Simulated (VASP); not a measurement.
Runs of VASP 6.6.1 on Te. Symmetry: P6_3/mmc, No. 194, hexagonal system. The conventional cell has a = 5.159 Å, b = 5.159 Å, c = 6.367 Å, α = 90.00°, β = 90.00°, γ = 120.00°. Te (site symmetry -6m2) is surrounded by 5 Te at 2.98 to 3.18 Å. Te (site symmetry -6m2) has 3 Te at 2.98 Å as nearest neighbours. The cell was built by a generator and needn't be a form met in nature.

```csv
task,cell,k mesh,cutoff (eV),mesh quality,gap on the mesh (eV),pressure (GPa),relaxed volume (Å³/atom)
single point,"P6_3/mmc, 36.69 Å³/atom",6 × 6 × 2,520,coarse,none,0.2,-
single point,"P6_3/mmc, 36.6 Å³/atom",6 × 6 × 4,520,not flagged,none,0.0,-
relaxation of cell and atoms,relaxed,6 × 6 × 4,600,not flagged,-,0.0,36.52
single point,"P6_3/mmc, 35.96 Å³/atom",6 × 6 × 2,520,not flagged,none,67.4,-
relaxation of cell and atoms,relaxed,6 × 6 × 2,600,not flagged,-,0.0,(a)
```

Alike in all rows: level r2SCAN; potentials or basis VASP PAW PBE potentials, release 64 (Te); no spin polarisation; smearing gaussian 0.1 eV.

**Question.** Fill in the values left out.

**Answer.** (a) 36.85.

Caveats: some runs use coarse meshes; the PAW data sets were made with another functional, which shifts forces and pressure a little; the bands computed are all filled at some k points, so no gap is given (some runs); the pressure on the cell as given is tens of GPa (some runs).

A k mesh can miss the band edges, and the runs leave out spin-orbit coupling on Te.

A gap of «none» marks a metal or a gap under the smearing width.

Wall time of the runs with 4 atoms in the input: r2SCAN single point (3 runs), 1.7 to 1.9 min each; r2SCAN cell relaxation (2 runs), 18 to 36 min each. They ran on one MPI rank of various AMD EPYC and Intel Xeon processors. Launch command: `mpirun -np 1 vasp_std > vasp.out`. This isn't a like-for-like benchmark. The hosts were shared with other jobs, which can slow a run.
